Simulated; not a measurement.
Method: DFT PBE, scalar-relativistic, plane waves, PAW. Settings: cutoff 420 eV, Γ-centred meshes spaced at most about 0.3 Å⁻¹, and about 0.25 Å⁻¹ or finer for metals (2π included), Gaussian smearing. No spin polarisation.

All energies are static (0 K, no zero-point motion).

Two forms of TePtW5 were relaxed alike.

A.

```xyz
14
Lattice="3.2035 0.0000 0.0000 0.0000 3.2035 0.0000 0.0000 0.0000 23.2843" Properties=species:S:1:pos:R:3 pbc="T T T"
Te    1.6018    0.0000   20.5599
Te    0.0000    1.6018    2.7244
Pt    0.0000    1.6018   22.4016
Pt    1.6018    0.0000    0.8828
W     1.6018    0.0000    4.5545
W     0.0000    1.6018    6.1124
W     1.6018    0.0000    7.6930
W     0.0000    1.6018    9.2568
W     1.6018    0.0000   10.8498
W     0.0000    1.6018   15.5913
W     1.6018    0.0000   14.0275
W     0.0000    1.6018   18.7298
W     1.6018    0.0000   17.1719
W     0.0000    1.6018   12.4345
```

B.

```xyz
7
Lattice="3.9709 0.0000 0.0000 0.0000 3.9709 0.0000 0.0000 0.0000 8.0367" Properties=species:S:1:pos:R:3 pbc="T T T"
Te    0.0000    0.0000    4.0184
Pt    0.0000    0.0000    0.0000
W     1.9855    1.9855    0.0000
W     1.9855    0.0000    6.0929
W     0.0000    1.9855    1.9438
W     1.9855    0.0000    1.9438
W     0.0000    1.9855    6.0929
```

Question: Which form is favoured at zero pressure, and by what margin per atom?

Answer: A is lower, by 289 meV/atom. A has space group P4/nmm (No. 129), 17.1 Å³/atom and no gap on its mesh; B has space group P4/mmm (No. 123), 18.1 Å³/atom and no gap. Counting Pt or W atoms around Te (for each partner element, those within 1.25 times its shortest distance or 1.15 times the sum of covalent radii, where it is the nearest in units of that sum or under 1.3; a plus sign parts groups by distance over the sum of covalent radii), A has Te 9+1 and B has Te 8. The denser one is the lower, and pressure would at first widen the difference. Even the lower one lies +0.17 eV/atom against the reference forms of the elements (uncorrected), so neither is stable at this level. Both come from invented guesses. The lowest form computed isn't among them: it has space group P4/nmm (No. 129), 18.3 Å³/atom and lies 99 meV/atom below the best shown.

These runs have no spin–orbit coupling, which can matter for Pt, Te and W. Cells relaxed within their symmetry can be saddle points. Some candidate types were left out of the draw beforehand, so a known form may be missing.
